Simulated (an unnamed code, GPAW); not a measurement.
GeBrCl: GLLB-SC, run from Python

These are simulated results from GPAW 26.7.0, not measurements. The cell was built from a prototype and was relaxed with r2SCAN in plane waves (unnamed code). It may be hypothetical. It is a single sheet, repeated along a and b, with vacuum along c. All runs are without spin polarisation.

The sheet's in-plane cell has a = 3.962 Å, b = 3.962 Å (γ = 120.0°), and its outermost atoms lie 3.07 Å apart along the normal. Around Ge lie 3 Cl at 2.70 Å and 3 Br at 2.82 Å; around Cl lie 3 Ge at 2.70 Å; around Br lie 3 Ge at 2.82 Å.

GLLB-SC is a model potential. Its fundamental gap is the Kohn-Sham gap plus a derivative discontinuity, which the script evaluates at the band edges among the listed k points. Its total energy isn't variational and serves nothing here.

The script, run.py:

```python
import json
from ase import Atoms
from gpaw import GPAW, PW, FermiDirac

atoms = Atoms(['Ge', 'Cl', 'Br'],
              cell=[[3.96219548, 0.0, 0.0], [-1.98109774, 3.43136194, 0.0], [0.0, 0.0, 29.27131018]],
              scaled_positions=[[0.0, 0.0, 0.309889289], [0.333333333, 0.666666667, 0.35868871], [0.666666667, 0.333333333, 0.253826903]],
              pbc=True)
calc = GPAW(mode=PW(400), xc='GLLBSC', kpts={'size': (6, 6, 1), 'gamma': True},
            occupations=FermiDirac(0.02), maxiter=100, legacy_gpaw=True, txt='gpaw.txt')
atoms.calc = calc
res = {'energy': atoms.get_potential_energy(force_consistent=True)}
res['electrons'] = calc.get_number_of_electrons()
res['k'] = calc.get_ibz_k_points().tolist()
res['levels'] = [calc.get_eigenvalues(kpt=i).tolist() for i in range(len(res['k']))]
points = [[0.0, 0.0, 0.0], [0.5, 0.0, 0.0], [0.333333, 0.333333, 0.0], [0.145833, 0.145833, 0.0], [0.05, 0.0, 0.0]]
bands = calc.fixed_density(kpts=points, symmetry='off', nbands=round(res['electrons']) // 2 + 6, convergence={'bands': -2}, txt='bands.txt')
res['points'] = [bands.get_eigenvalues(kpt=i).tolist() for i in range(len(points))]
homo, lumo = bands.get_homo_lumo()
potential = calc.hamiltonian.xc.response.calculate_discontinuity_potential(homo, lumo)
res['discontinuity'] = bands.hamiltonian.xc.response.calculate_discontinuity(potential)
json.dump(res, open('results.json', 'w'))
print('free energy (eV):', round(res['energy'], 5))
```

Command: `python run.py`.

The log gpaw.txt, trimmed of paths, versions and times, then the last line on the terminal. An iter line gives the energy in eV and the logarithms of the changes of orbitals (plane waves alone) and density (c: converged):

```
___ ___ ___ _ _ _
 |   |   |_  | | | |

 | | | | | . | | | |

 |__ |  _|___|_____|  26.7.0
 |___|_|

Input parameters:
  kpts: {gamma: True,
         size: (6, 6, 1)}
  maxiter: 100
  mode: {ecut: 400.0,
         name: pw}
  occupations: {fixmagmom: False,
                name: fermi-dirac,
                width: 0.02}
  xc: GLLBSC

System changes: positions, numbers, cell, pbc, initial_charges, initial_magmoms

Initialize ...

species:
  Ge:
    name:    Germanium
    Z:       32.0
    valence: 4
    core:    28
    charge:  0.0  # [|e|]
    compensation charges:
      type: gauss
      rc: 0.32  # [Å]
      lmax: 2
    cutoffs:
      filter: 1.77  # [Å]
      core: 3.42  # [Å]
    projectors
    | kind |    occ | energy [eV] | rcut [Å] |

    |------|--------|-------------|----------|

    |   4s |  2.000 |     -13.001 |    1.005 |

    |   4p |  2.000 |      -5.408 |    1.005 |

    |    s |        |      14.211 |    1.005 |

    |    p |        |      21.803 |    1.005 |

    |    d |        |       0.000 |    1.005 |

    Using partial waves for Ge as LCAO basis

  Cl:
    name:    Chlorine
    Z:       17.0
    valence: 7
    core:    10
    charge:  0.0  # [|e|]
    compensation charges:
      type: gauss
      rc: 0.25  # [Å]
      lmax: 2
    cutoffs:
      filter: 1.40  # [Å]
      core: 1.49  # [Å]
    projectors
    | kind |    occ | energy [eV] | rcut [Å] |

    |------|--------|-------------|----------|

    |   3s |  2.000 |     -24.525 |    0.794 |

    |   3p |  5.000 |     -12.463 |    0.794 |

    |    s |        |       2.686 |    0.794 |

    |    p |        |      14.748 |    0.794 |

    |    d |        |       0.000 |    0.794 |

    Using partial waves for Cl as LCAO basis

  Br:
    name:    Bromine
    Z:       35.0
    valence: 7
    core:    28
    charge:  0.0  # [|e|]
    compensation charges:
      type: gauss
      rc: 0.35  # [Å]
      lmax: 2
    cutoffs:
      filter: 1.98  # [Å]
      core: 2.38  # [Å]
    projectors
    | kind |    occ | energy [eV] | rcut [Å] |

    |------|--------|-------------|----------|

    |   4s |  2.000 |     -23.401 |    1.111 |

    |   4p |  5.000 |     -11.410 |    1.111 |

    |    s |        |       3.810 |    1.111 |

    |    p |        |      15.801 |    1.111 |

    |    d |        |       0.000 |    1.111 |

    Using partial waves for Br as LCAO basis

Reference energy: -140445.504091  # eV

Spin-paired calculation

Convergence criteria:
 Maximum [total energy] change in last 3 cyles: 0.0005 eV / valence electron
 Maximum integral of absolute [dens]ity change: 0.0001 electrons / valence electron
 Maximum integral of absolute [eigenst]ate change: 4e-08 eV^2 / valence electron
 Maximum number of scf [iter]ations: 100
 (Square brackets indicate name in SCF output, whereas a 'c' in
 the SCF output indicates the quantity has converged.)

Symmetries present (total): 6

  ( 1  1  0)  ( 1  0  0)  ( 0  1  0)  ( 0 -1  0)  (-1  0  0)  (-1 -1  0)
  ( 0 -1  0)  ( 0  1  0)  (-1 -1  0)  (-1  0  0)  ( 1  1  0)  ( 1  0  0)
  ( 0  0  1)  ( 0  0  1)  ( 0  0  1)  ( 0  0  1)  ( 0  0  1)  ( 0  0  1)

36 k-points: 6 x 6 x 1 Monkhorst-Pack grid + [1/12,1/12,0.000000]
7 k-points in the irreducible part of the Brillouin zone
       k-points in crystal coordinates                weights
   0:     0.00000000    0.00000000    0.00000000          1/36
   1:     0.16666667    0.00000000    0.00000000          6/36
   2:     0.33333333   -0.16666667    0.00000000          6/36
   3:     0.33333333    0.00000000    0.00000000          6/36
   4:     0.33333333    0.33333333    0.00000000          2/36
   5:     0.50000000    0.33333333    0.00000000         12/36
   6:     0.50000000    0.50000000    0.00000000          3/36

Wave functions: Plane wave expansion
  Cutoff energy: 400.000 eV
  Number of coefficients (min, max): 7192, 7283
  Pulay-stress correction: 0.000000 eV/Ang^3 (de/decut=0.000000)
  Using FFTW library
  ScaLapack parameters: grid=1x1, blocksize=None
  Wavefunction extrapolation:
    Improved wavefunction reuse through dual PAW basis

Occupation numbers: Fermi-Dirac:
  width: 0.0200  # eV

Eigensolver
   Davidson(niter=2)

Densities:
  Coarse grid: 20*20*140 grid
  Fine grid: 40*40*280 grid
  Total Charge: 0.000000

Density mixing:
  Method: separate
  Backend: msr1
  Linear mixing parameter: 0.05
  old densities: 10
  Width of damping distribution: 1.1
  Damping of long wavelength oscillations: 20

Hamiltonian:
  XC and Coulomb potentials evaluated on a 40*40*280 grid
  Using the GLLBSC Exchange-Correlation functional
  External potential:
    NoExternalPotential

XC parameters: GLLBSC functional being used consists of
  -----------------------------------------------------------------------
  | Weight | Module     | Description                                   |

  -----------------------------------------------------------------------
  |  1.000 | SCREENING  | GGA_X_PBE_SOL with 2 nearest neighbor stencil |

  |  1.000 | RESPONSE   | eps=0.0500 eV                                 |

  |  1.000 | XC         | GGA_C_PBE_SOL with 2 nearest neighbor stencil |

  -----------------------------------------------------------------------

Total number of cores used: 1

Number of atoms: 3
Number of atomic orbitals: 12
Number of bands in calculation: 12
Number of valence electrons: 18
Bands to converge: occupied

... initialized

Initializing position-dependent things.

Density initialized from atomic densities
Creating initial wave functions:
  12 bands from LCAO basis set
Positions:
   0 Ge     0.000000    0.000000    9.070865    ( 0.0000,  0.0000,  0.0000)
   1 Cl    -0.000000    2.287575   10.499288    ( 0.0000,  0.0000,  0.0000)
   2 Br     1.981098    1.143787    7.429846    ( 0.0000,  0.0000,  0.0000)

Unit cell:
           periodic     x           y           z      points  spacing
  1. axis:    yes    3.962195    0.000000    0.000000    20     0.1716
  2. axis:    yes   -1.981098    3.431362    0.000000    20     0.1716
  3. axis:    yes    0.000000    0.000000   29.271310   140     0.2091

  Lengths:   3.962195   3.962195  29.271310
  Angles:   90.000000  90.000000 120.000000

Effective grid spacing dv^(1/3) = 0.1923

iter:   1   -12.249681
iter:   2   -11.749911   -1.08  -1.02
iter:   3   -10.782141   -1.48  -1.04
iter:   4   -10.572820   -2.14  -1.31
iter:   5   -10.537653   -2.56  -1.37
iter:   6   -10.321311   -2.15  -1.47
iter:   7   -10.281006   -2.67  -1.84
iter:   8   -10.271831   -3.13  -2.31
iter:   9   -10.276066   -3.69  -2.23
iter:  10   -10.282138   -4.19  -2.80
iter:  11   -10.281833c  -4.70  -2.72
iter:  12   -10.286194c  -5.26  -3.11
iter:  13   -10.285912c  -5.86  -3.15
iter:  14   -10.285837c  -6.48  -3.46
iter:  15   -10.286143c  -6.41  -3.38
iter:  16   -10.286132c  -6.89  -3.75
iter:  17   -10.286449c  -6.55  -3.80
iter:  18   -10.286439c  -7.05  -4.27c
iter:  19   -10.286543c  -7.38  -4.93c
iter:  20   -10.286425c  -7.26  -4.85c
iter:  21   -10.286501c  -7.39  -4.77c
iter:  22   -10.286423c  -7.45c -4.70c

Converged after 22 iterations.

Energy contributions relative to reference atoms: (reference = -140445.504091)

Kinetic:        +57.857410
Potential:      -56.283729
External:        +0.000000
XC:             -12.738096
Entropy (-ST):   -0.000000
Local:           +0.877992
SIC:             +0.000000
--------------------------
Free energy:    -10.286423
Extrapolated:   -10.286423

GLLBSC response reference energy: -6.52401 eV (from HOMO)

Showing only first 2 kpts
 Kpt  Band  Eigenvalues  Occupancy
  0     7     -7.74837    2.00000
  0     8     -6.98052    2.00000
  0     9     -3.52364    0.00000
  0    10     -2.31444    0.00000

  1     7     -7.82751    2.00000
  1     8     -6.59633    2.00000
  1     9     -2.95610    0.00000
  1    10     -2.24654    0.00000

Fermi level: -5.35809

Gap: 3.000 eV
Transition (v -> c):
  (s=0, k=4, n=8, [0.33, 0.33, 0.00]) -> (s=0, k=0, n=9, [0.00, 0.00, 0.00])
Direct/indirect transitions are different
Direct gap: 3.457 eV
Transition at: (s=0, k=0, n=8, [0.00, 0.00, 0.00])

free energy (eV): -10.28642
```

The gap in the log is over the mesh alone; results.json adds the listed points. GLLB-SC gives a gap of 4.24 eV (2.999 eV Kohn-Sham over the listed points plus 1.243 eV discontinuity). On the same cell, plane-wave PBE (unnamed code, 12×12×1 k points and the special points) gives a gap of 2.54 eV and r2SCAN a gap of 2.86 eV; on shared hosts these took about 18 and 52 core-seconds on the 3-atom cell. Semilocal gaps usually lie below measured ones.

Spin-orbit coupling is left out.
